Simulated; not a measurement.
# Te2W: the cost of one run

Method: DFT LDA, scalar-relativistic, plane waves, PAW.

1 further run of the same task is left out (set aside as unsound or not needed). Runs told in other sessions of the task aren't counted.

**1. The structure to begin with**

The structure is hexagonal, space group P-6m2 (No. 187). Conventional cell: a = 3.471 Å, b = 3.471 Å, c = 17.383 Å, α = 90.00°, β = 90.00°, γ = 120.00°. Te (site symmetry 3m) has 3 W at 2.70 Å in its first shell of neighbours. Around W (site symmetry -6m2) lie 6 Te at 2.70 Å.

Structure file:

```cif
data_structure
_symmetry_space_group_name_H-M 'P-6m2'
_symmetry_Int_Tables_number 187
_cell_length_a 3.4713
_cell_length_b 3.4713
_cell_length_c 17.3834
_cell_angle_alpha 90.000
_cell_angle_beta 90.000
_cell_angle_gamma 120.000
_cell_volume 181.40
loop_
_atom_site_label
_atom_site_type_symbol
_atom_site_symmetry_multiplicity
_atom_site_Wyckoff_symbol
_atom_site_fract_x
_atom_site_fract_y
_atom_site_fract_z
_atom_site_occupancy
Te1 Te 2 h 0.33333 0.66667 0.89634 1
W1 W 1 a 0.00000 0.00000 0.00000 1
```

It goes back to an entry of the Materials Project, which need not be the stable form.

This cell was relaxed beforehand with the same method: volume 60.47 Å³/atom, gap on the mesh 1.24 eV.

**2. Plan of the line**

The energy is mapped over two normal modes frozen in (zone-centre modes of the cell shown, which folds in the wave vector (0, 1/2, 0) of the primitive cell).

- amplitude of mode 15 (201 cm⁻¹), largest displacement: 7 values from −0.098 to 0.098 Å
- amplitude of mode 17 (220 cm⁻¹), largest displacement: 7 values from −0.06 to 0.06 Å

Nothing else is relaxed (the cell and all other modes fixed). Energies count from the relaxed high-symmetry cell. Points are written as (first, second).

The modes come from a phonon run on the reference cell, made beforehand.

The patterns, per unit of each coordinate (Å):

| atom | x1 | y1 | z1 | x2 | y2 | z2 |
| --- | --- | --- | --- | --- | --- | --- |
| Te1 | 0.000 | 0.720 | 0.002 | 0.000 | 0.639 | 0.264 |
| Te2 | 0.000 | 0.720 | 0.002 | 0.000 | -0.639 | -0.264 |
| Te3 | 0.000 | 0.720 | -0.002 | 0.000 | -0.639 | 0.264 |
| Te4 | 0.000 | 0.720 | -0.002 | 0.000 | 0.639 | -0.264 |
| W5 | 0.000 | -1.000 | 0.000 | 0.000 | 0.000 | 1.000 |
| W6 | 0.000 | -1.000 | 0.000 | 0.000 | 0.000 | -1.000 |

**3. Grid point (−0.098 Å, −0.06 Å)**

The input, input.yaml:

```yaml
crystal:
  lattice:
    - [3.4712665826, 0.0, 0.0]
    - [0.0, 6.0124100876, 0.0]
    - [0.0, 0.0, 17.383357763]
  atoms:
    - { symbol: Te, position: [0.0, 0.3152178024, 0.8954184054] }
    - { symbol: Te, position: [0.5, 0.8279651483, 0.8972376404] }
    - { symbol: Te, position: [0.0, 0.3279651483, 0.1027623596] }
    - { symbol: Te, position: [0.5, 0.8152178024, 0.1045815946] }
    - { symbol: W, position: [0.0, 0.01629962, -0.0034515771] }
    - { symbol: W, position: [0.5, 0.51629962, 0.0034515771] }
basis:
  ecutwfc: 420
kpoints:
  mp_grid: { grid: [8, 6, 2] }
hamiltonian:
  xc: lda
  pseudopotentials: { kind: paw, paw: { folder: soft_1 } }
scf:
  occupations: { method: gaussian, width: 0.05 }
output:
  forces: true
  stress: true
  eigenvalues: true
```

Command:

```
> dft run input.yaml --threads 2 --pin off --max-ram 4096MiB --backend cpu --events-out ev --progress --plain --runs-dir out
```

What time and memory should one allow on 2 threads of Arm Neoverse N1, shared host?

About 58 s, with a peak of 0.84 GiB.
